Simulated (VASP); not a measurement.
## VASP 6.6.1 run: MgSe

INCAR

```
ISMEAR = -1
NELM = 120
EDIFF = 1E-7
PREC = Accurate
ISIF = 2
LCHARG = .FALSE.
LASPH = .TRUE.
NSW = 0
NBANDS = 11
LWAVE = .FALSE.
SIGMA = 0.02
NELMDL = 0
IBRION = -1
LREAL = .FALSE.
GGA = PE
ENCUT = 400
```

KPOINTS

```
KPOINTS created by Atomic Simulation Environment
0
Gamma
8 8 8
0 0 0
```

POSCAR

```
Mg Se
 1.0000000000000000
     0.0000000000000000    2.9438060713000000    2.9438060713000000
     2.9438060713000000    0.0000000000000000    2.9438060713000000
     2.9438060713000000    2.9438060713000000    0.0000000000000000
 Mg  Se
   1   1
Cartesian
  0.0000000000000000  0.0000000000000000  0.0000000000000000
  1.4719030356500000  1.4719030356500000  1.4719030356500000
```

The recommended PBE PAW datasets give the neutral cell 8 valence electrons.

Command

```
mpirun -np 1 vasp_std
```

OSZICAR

```
N       E                     dE             d eps       ncg     rms          rms(c)
DAV:   1     0.213878190131E+02    0.21388E+02   -0.28476E+03   654   0.452E+02
DAV:   2    -0.624370167923E+01   -0.27632E+02   -0.26546E+02   742   0.854E+01
DAV:   3    -0.783348483575E+01   -0.15898E+01   -0.15874E+01   787   0.229E+01
DAV:   4    -0.784322256482E+01   -0.97377E-02   -0.97373E-02   746   0.217E+00
DAV:   5    -0.784329856325E+01   -0.75998E-04   -0.75998E-04   784   0.187E-01    0.303E+00
DAV:   6    -0.752713169279E+01    0.31617E+00   -0.64930E-01   674   0.288E+00    0.187E+00
DAV:   7    -0.749210584143E+01    0.35026E-01   -0.25516E-01   734   0.194E+00    0.104E+00
DAV:   8    -0.749739190578E+01   -0.52861E-02   -0.13645E-02   701   0.607E-01    0.371E-01
DAV:   9    -0.749716651217E+01    0.22539E-03   -0.47917E-04   743   0.105E-01    0.192E-01
DAV:  10    -0.749727387529E+01   -0.10736E-03   -0.47664E-04   692   0.926E-02    0.269E-02
DAV:  11    -0.749728255972E+01   -0.86844E-05   -0.58590E-05   746   0.300E-02    0.262E-02
DAV:  12    -0.749728428617E+01   -0.17265E-05   -0.62826E-06   752   0.108E-02    0.234E-03
DAV:  13    -0.749728433231E+01   -0.46135E-07   -0.96816E-08   773   0.166E-03
   1 F= -.74972843E+01 E0= -.74972843E+01  d E =-.171694E-10
```

Standard output (part)

```
POSCAR found type information on POSCAR MgSe
 POSCAR found :  2 types and       2 ions
 LDA part: xc-table for (Slater+PW92), standard interpolation
 POSCAR, INCAR and KPOINTS ok, starting setup
 WAVECAR not read
 WARNING: random wavefunctions but no delay for mixing, default for NELMDL
 entering main loop
```

From OUTCAR

```
k-points           NKPTS =     29   k-points in BZ     NKDIM =     29   number of bands    NBANDS=     11

   NELECT =       8.0000    total number of electrons

   dimension x,y,z NGX =    28 NGY =   28 NGZ =   28
   dimension x,y,z NGXF=    56 NGYF=   56 NGZF=   56

  energy-cutoff  :      400.00
  volume of cell :       51.02
      direct lattice vectors                 reciprocal lattice vectors
     0.000000000  2.943806071  2.943806071    -0.169848145  0.169848145  0.169848145
     2.943806071  0.000000000  2.943806071     0.169848145 -0.169848145  0.169848145
     2.943806071  2.943806071  0.000000000     0.169848145  0.169848145 -0.169848145

 k-points in reciprocal lattice and weights: KPOINTS created by Atomic Simulation Env
   0.00000000  0.00000000  0.00000000       0.002
   0.12500000  0.00000000  0.00000000       0.016
   0.25000000  0.00000000  0.00000000       0.016
   0.37500000  0.00000000  0.00000000       0.016
   0.50000000  0.00000000  0.00000000       0.008
   0.12500000  0.12500000  0.00000000       0.012
   0.25000000  0.12500000  0.00000000       0.047
   0.37500000  0.12500000  0.00000000       0.047
   ...

 E-fermi :   1.2451

 k-point     1 :       0.0000    0.0000    0.0000
  band No.  band energies     occupation
      1     -10.8508      2.00000
      2       0.8480      2.00000
      3       0.8480      2.00000
      4       0.8480      2.00000
      5       3.6200      0.00000
      6       8.0386      0.00000
      7       8.0386      0.00000
      8       8.0386      0.00000
      9      11.2095      0.00000
     10      11.2095      0.00000
     11      12.7208      0.00000

 k-point     2 :       0.1250    0.0000    0.0000
  band No.  band energies     occupation
      1     -10.7732      2.00000
      2       0.0592      2.00000
      3       0.7858      2.00000
      4       0.7858      2.00000
      5       4.3654      0.00000
      6       7.8822      0.00000
      7       8.2186      0.00000
      8       8.2186      0.00000
      9      10.6605      0.00000
     10      10.6605      0.00000
     11      12.6566      0.00000

 k-point     3 :       0.2500    0.0000    0.0000
  band No.  band energies     occupation
      1     -10.5735      2.00000
      2      -1.1788      2.00000
      3       0.6463      2.00000
      4       0.6463      2.00000
      5       5.1527      0.00000
      6       8.1378      0.00000
      7       8.2936      0.00000
      8       8.2936      0.00000
      9      10.6530      0.00000
     10      10.6530      0.00000
     11      11.8411      0.00000

 k-point     4 :       0.3750    0.0000    0.0000
  band No.  band energies     occupation
      1     -10.3524      2.00000
      2      -2.1138      2.00000
      3       0.5200      2.00000
      4       0.5200      2.00000
      5       5.2239      0.00000
      6       7.9810      0.00000
      7       7.9810      0.00000
      8       8.9098      0.00000
      9      11.8866      0.00000
     10      11.9365      0.00000
     11      11.9365      0.00000

 k-point     5 :       0.5000    0.0000    0.0000
  band No.  band energies     occupation
      1     -10.2531      2.00000
      2      -2.4615      2.00000
      3       0.4709      2.00000
      4       0.4709      2.00000
      5       5.1708      0.00000
      6       7.8231      0.00000
      7       7.8231      0.00000
      8       9.1471      0.00000
      9      12.6346      0.00000
     10      13.7656      0.00000
     11      13.7656      0.00000

 ...

  Total        0.8515058      0.8515058      0.8515058     -0.0000000     -0.0000000      0.0000000
  in kB       26.7387199     26.7387199     26.7387199     -0.0000000     -0.0000000      0.0000000
  external PRESSURE =      26.7387199 kB  Pullay stress =       0.0000000 kB

 POSITION                                       TOTAL-FORCE (eV/Angst)
 -----------------------------------------------------------------------------------
      0.00000      0.00000      0.00000        -0.000000     -0.000000     -0.000000
      1.47190      1.47190      1.47190         0.000000      0.000000      0.000000
 -----------------------------------------------------------------------------------
    total drift:                               -0.000001     -0.000001     -0.000001

  FREE ENERGIE OF THE ION-ELECTRON SYSTEM (eV)
  ---------------------------------------------------
  free  energy   TOTEN  =        -7.4972843323 eV

  energy  without entropy=       -7.4972843323  energy(sigma->0) =       -7.49728433
```

It converged. Results: gap between bands v and c on the k mesh 2.77 eV; least direct gap on the k mesh 2.77 eV; pressure 2.7 GPa. Band v is the last that the valence electrons fill when counted band by band, and c is the next.

On sound settings PBE gives a gap of 2.77 eV on its mesh and a pressure of 2.7 GPa for the intended cell.

The run took about 8.7 s on one core of a shared host (Intel Xeon Platinum 8488C) and held 0.15 GiB at most.
